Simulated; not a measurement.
All numbers below come from DFT PBE, scalar-relativistic, plane waves, PAW. Settings: cutoff 420 eV, Γ-centred meshes spaced at most about 0.3 Å⁻¹, and about 0.25 Å⁻¹ or finer for metals (2π included), Gaussian smearing. No spin polarisation.

Each guess is relaxed in cell and atoms at zero pressure, on a coarse mesh first where it starts far from rest and then on a converged one. The steps can't lower the symmetry of the start, but it can rise. Energies are static (0 K, no zero-point motion).

Two unrelaxed guesses for AlH₅:

Guess 1.

```
Al H
1.0
     4.27486    0.00000    0.00000
    -2.13743    3.70214    0.00000
     0.00000    0.00000    3.56385
Al H
1 5
Direct
  0.00000 0.00000 0.00000
  0.50000 0.00000 0.50000
  0.50000 0.50000 0.50000
  0.00000 0.50000 0.50000
  0.33333 0.66667 0.00000
  0.66667 0.33333 0.00000
```

Guess 2.

```
Al H
1.0
     4.48589    0.00000    0.00000
    -2.24294    3.88489    0.00000
     0.00000    0.00000    4.16061
Al H
1 5
Cartesian
  0.0000 0.0000 2.0803
  0.0000 2.5899 2.0803
  -1.5211 2.6347 0.0000
  3.0423 0.0000 0.0000
  0.7218 1.2502 0.0000
  2.2430 1.2950 2.0803
```

Question: Which guess leads to the lower structure, and by how much?

Answer: Guess 2 ends lower, by 84 meV/atom. Guess 1: P6/mmm at 9.4 Å³/atom → P6/mmm at 5.5 Å³/atom; Guess 2: P-62m at 12.1 Å³/atom → P-62m at 5.3 Å³/atom. Counting H atoms around Al (those within 1.25 times the shortest such distance or 1.15 times the sum of covalent radii; a plus sign parts nearer from farther groups), the end of guess 1 has Al 6 and the end of guess 2 has Al 6+6. End of guess 1. Conventional cell: a = 3.184 Å, c = 3.739 Å. Al is surrounded by 6 H at 1.84 Å; H on a site of symmetry mmm has 4 H at 1.59 Å and 4 H at 2.08 Å (long contacts); H on a site of symmetry -6m2 is surrounded by 3 H at 1.84 Å, 3 Al at 1.84 Å and 6 H at 2.08 Å. End of guess 2. Conventional cell: a = 3.765 Å, c = 2.615 Å. Al has 6 H at 1.83 Å and 6 H at 2.17 Å; H on a site of symmetry -6 is surrounded by 6 H at 1.80 Å, 3 Al at 2.17 Å and 3 H at 2.17 Å; H on a site of symmetry m2m is surrounded by 4 H at 1.80 Å, 2 Al at 1.83 Å and 6 H at 2.15–2.21 Å.

Ends held by symmetry can be saddle points. Neither end is the lowest form computed: that has space group P-1 (No. 2) and lies 0.64 eV/atom below the better end. Even the lowest of the cells shown lies +0.72 eV/atom against the elements. Weakly bound directions are ill-defined at this level, which has no dispersion term (P6/mmm), and this can change margins and order among such cells. With hydrogen, zero-point motion can shift such differences by 10 meV/atom or more. Some types were kept out of the candidates beforehand, so the set may lack a known form.
